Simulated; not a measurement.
An input:

```yaml
crystal:
  lattice:
    - [0.0, 2.6182834925, 2.6182834925]
    - [2.6182834925, 0.0, 2.6182834925]
    - [2.6182834925, 2.6182834925, 0.0]
  atoms:
    - { symbol: V, position: [0.125, 0.125, 0.125] }
    - { symbol: V, position: [0.875, 0.875, 0.875] }
hamiltonian:
  xc: r2scan
  pseudopotentials:
    kind: paw_fr
    paw:
      V: "pseudopotentials/V.paw"
basis:
  ecutwfc: 500
  fft_grid_basis: typed
kpoints:
  mp_grid: { grid: [10, 10, 10], shift: [0, 0, 0] }
magnetization:
  noncollinear: true
  spin_orbit: true
scf:
  occupations: { method: fermi_dirac, width: 0.1 }
```

Output

```
Engine: dft, x86_64-unknown-linux-gnu
Pseudopotentials: kind: paw_fr
Pseudopotential: V, paw_fr, valence charge 13, recommended cutoff 500 eV (meta_gga) 
Functional definition: r2SCAN
  parameter k0 = 0.174
  parameter k1 = 0.065
  parameter a1 = 4.9479
  exchange = r2scan_x(k0 = k0, k1 = k1, a1 = a1)
  correlation = r2scan_c
non-collinear run that drives no moment, with spin-orbit: no starting moment large enough to seed its density (crystal.atoms[].spin), no starting occupations that ask for one, no magnetisation constraint and no magnetic field, so the semilocal B_xc is pinned to zero
Crystal: 2 atoms, lattice volume = 35.899 Å³
Basis set: ecut = 500 eV, 941 PW (Γ), exchange–correlation on 120×120×120 points (64 copies of the dense FFT grid, shifted against one another)
Bands: 34, of which v1, the nominal top of the filled ones, is band 26 counted from 1 (25 counted from 0)
Symmetry: 48 space group operations + 48 with time reversal
Magnetic group: BNS 227.129 (UNI 1631), of the structure as read, at distance tolerance 3.3e-5 Å
k-points: 47 of 1000
Projection manifold: j_resolved (fully-relativistic pseudo-atomic orbitals)
Non-local potential: V, projectors of the file, l = 0: 3, l = 1: 4, l = 2: 6, l = 3: 2
PAW form: soft (Blöchl's): semilocal exchange-correlation on the pseudo side does not see the compensation charge
PAW frozen core: V, regenerated for the run's functional (the file was generated under x = pbe(κ = 0.804, μ = 0.2195149727645171), c = pbe(β = 0.06672455060314922))
PAW one-centre angular grid: V, 590 points (default); XC on 160 Gauss nodes
Initial density: superposition of atomic densities (chi_scale 0.1, normalization cell)
Initial wavefunctions: pseudopotential atomic-orbital guess
Functional: x = r2scan, c = r2scan; τ floored in thin density (d = 2e-4 eV/Å³)
iter 1 solved again at ethr=1.99e-3 eV; its pass at ethr=3.10e-3 eV (dr2=5.18e-1 eV) is discarded
SCF iter   1: F=—  HF=-5827.144607 eV  |F-HF|=—  |Δ(HF+E_count)|=         —  Δρ=3.35e-2  dr2=5.01e-1  dr2_τ=1.62e-2  dr2_m=0.00e0 (ungated)  ethr=1.99e-3  |M|=0.00e0 ∫|m|=0.00e0 μB  |m|>n=0.0e0 m-floor=0.0e0 τ_xc=0.0e0  β_m=0.30  ⟨swp⟩=1.0  Hψ=4724  notcnv=0
spin=Noncollinear: Kerker preconditioning applied to the charge; magnetization (m_x, m_y, m_z) channels mix plain (no charge-response kernel on spin).
SCF iter   2: F=—  HF=-5827.223119 eV  |F-HF|=—  |Δ(HF+E_count)|=   7.85e-2  Δρ=2.75e-2  dr2=3.53e-1  dr2_τ=1.37e-3  dr2_m=0.00e0 (ungated)  ethr=1.93e-3  |M|=0.00e0 ∫|m|=0.00e0 μB  |m|>n=0.0e0 m-floor=0.0e0 τ_xc=0.0e0  β_m=0.57  ⟨swp⟩=2.0  Hψ=899  notcnv=0
SCF iter   3: F=—  HF=-5827.227246 eV  |F-HF|=—  |Δ(HF+E_count)|=   4.13e-3  Δρ=1.06e-2  dr2=2.56e-2  dr2_τ=3.47e-4  dr2_m=0.00e0 (ungated)  ethr=1.36e-3  |M|=0.00e0 ∫|m|=0.00e0 μB  |m|>n=0.0e0 m-floor=0.0e0 τ_xc=0.0e0  β_m=0.64  ⟨swp⟩=2.1  Hψ=1249  notcnv=0
SCF iter   4: F=—  HF=-5827.230980 eV  |F-HF|=—  |Δ(HF+E_count)|=   3.73e-3  Δρ=5.71e-3  dr2=9.02e-3  dr2_τ=1.16e-4  dr2_m=0.00e0 (ungated)  ethr=9.85e-5  |M|=0.00e0 ∫|m|=0.00e0 μB  |m|>n=0.0e0 m-floor=0.0e0 τ_xc=0.0e0  β_m=0.82  ⟨swp⟩=3.0  Hψ=1564  notcnv=0
SCF iter   5: F=—  HF=-5827.239298 eV  |F-HF|=—  |Δ(HF+E_count)|=   8.32e-3  Δρ=1.16e-3  dr2=4.78e-4  dr2_τ=5.35e-6  dr2_m=0.00e0 (ungated)  ethr=3.47e-5  |M|=0.00e0 ∫|m|=0.00e0 μB  |m|>n=0.0e0 m-floor=0.0e0 τ_xc=0.0e0  β_m=0.88  ⟨swp⟩=3.0  Hψ=1504  notcnv=0
SCF iter   6: F=—  HF=-5827.240158 eV  |F-HF|=—  |Δ(HF+E_count)|=   8.60e-4  Δρ=5.69e-4  dr2=1.08e-4  dr2_τ=5.91e-7  dr2_m=0.00e0 (ungated)  ethr=1.84e-6  |M|=0.00e0 ∫|m|=0.00e0 μB  |m|>n=0.0e0 m-floor=0.0e0 τ_xc=0.0e0  β_m=0.94  ⟨swp⟩=2.1  Hψ=1082  notcnv=0
SCF iter   7: F=—  HF=-5827.240576 eV  |F-HF|=—  |Δ(HF+E_count)|=   4.18e-4  Δρ=1.81e-4  dr2=5.66e-6  dr2_τ=7.30e-8  dr2_m=0.00e0 (ungated)  ethr=4.14e-7  |M|=0.00e0 ∫|m|=0.00e0 μB  |m|>n=0.0e0 m-floor=0.0e0 τ_xc=0.0e0  β_m=0.97  ⟨swp⟩=3.1  Hψ=1593  notcnv=0
SCF iter   8: F=—  HF=-5827.240590 eV  |F-HF|=—  |Δ(HF+E_count)|=   1.39e-5  Δρ=2.60e-5  dr2=1.14e-7  dr2_τ=1.83e-9  dr2_m=0.00e0 (ungated)  ethr=2.18e-8  |M|=0.00e0 ∫|m|=0.00e0 μB  |m|>n=0.0e0 m-floor=0.0e0 τ_xc=0.0e0  β_m=0.98  ⟨swp⟩=2.2  Hψ=1478  notcnv=0
SCF iter   9: F=-5827.240590 eV  HF=-5827.240590 eV  |F-HF|=2.49e-8  |Δ(HF+E_count)|=   6.35e-7  Δρ=4.58e-6  dr2=4.26e-9  dr2_τ=2.47e-11  dr2_m=0.00e0 (ungated)  ethr=3.85e-10  |M|=0.00e0 ∫|m|=0.00e0 μB  |m|>n=0.0e0 m-floor=0.0e0 τ_xc=0.0e0  ⟨swp⟩=3.0  Hψ=1785  notcnv=0
SCF 1 converged in 9 iterations: F = -5827.240590 eV  dr2 = 4.26e-9
SCF converged after 9 iterations
Magnetization: |M| = 0.0000 μB,  M = (+0.0000, +0.0000, +0.0000) μB
Absolute magnetization: 0.0000 μB (∫|m|)
  site 0: m = (+0.0000, +0.0000, +0.0000) μB, |m| = 0.0000 μB  (R = 0.94 Å)
  site 1: m = (+0.0000, +0.0000, +0.0000) μB, |m| = 0.0000 μB  (R = 0.94 Å)
Free energy (F): -5827.240590 eV
Harris-Foulkes:  -5827.240590 eV  (|F-HF|=2.49e-8)
Internal energy: -5827.086532 eV  (E = F + TS)
E sigma→0 (E₀):  -5827.163561 eV
Entropy (-TS):   -0.154059 eV (-77.029 meV/atom)
Fermi energy:    11.703303 eV
--- Per-component energies (eV) ---
  E_band       = -438.174429
  E_kinetic    = 675.513172
  E_local      = -2572.218284  (includes V_loc(G=0)·N_el)
  E_nonlocal   = -76.893835
  E_hartree    = 1149.153324
  E_xc         = -249.177383
  E_vxc        = -363.876926  (∫ρ·V_xc dr)
  E_paw        = -2249.577111  (= ΣΔE_a)
  E_vpaw       = -424.161889  (= ΣTr[D̂ρ^β])
  E_aug_tail   = 0.000356  (compensation charges beyond the density's cutoff)
  E_vtau       = 25.158488  (kinetic-family band-sum trace: ∫τ·v_τ [+ j·A + Jᵃ·Aᵃ] dr)
  E_ewald      = -2503.355540
  E_core_change = -0.531231  (= ΣΔE_core)
  E_smearing   = -0.154059  (= −TS)
  E_closure    = -0.000000  (closes the sum)
  Σ components = -5827.240590   (vs F -5827.240590, Δ=0.00e0)
```

Launched by

```sh
dft run input.yaml --threads 1 --pin off --max-ram 3584MiB --backend cpu --events-out ev --progress --plain --runs-dir out
```

On 1 thread of Intel(R) Xeon(R) Platinum 8259CL CPU @ 2.50GHz (Skylake/Cascade Lake) (shared host) this took about 25 s of wall time and 25 s of CPU time.
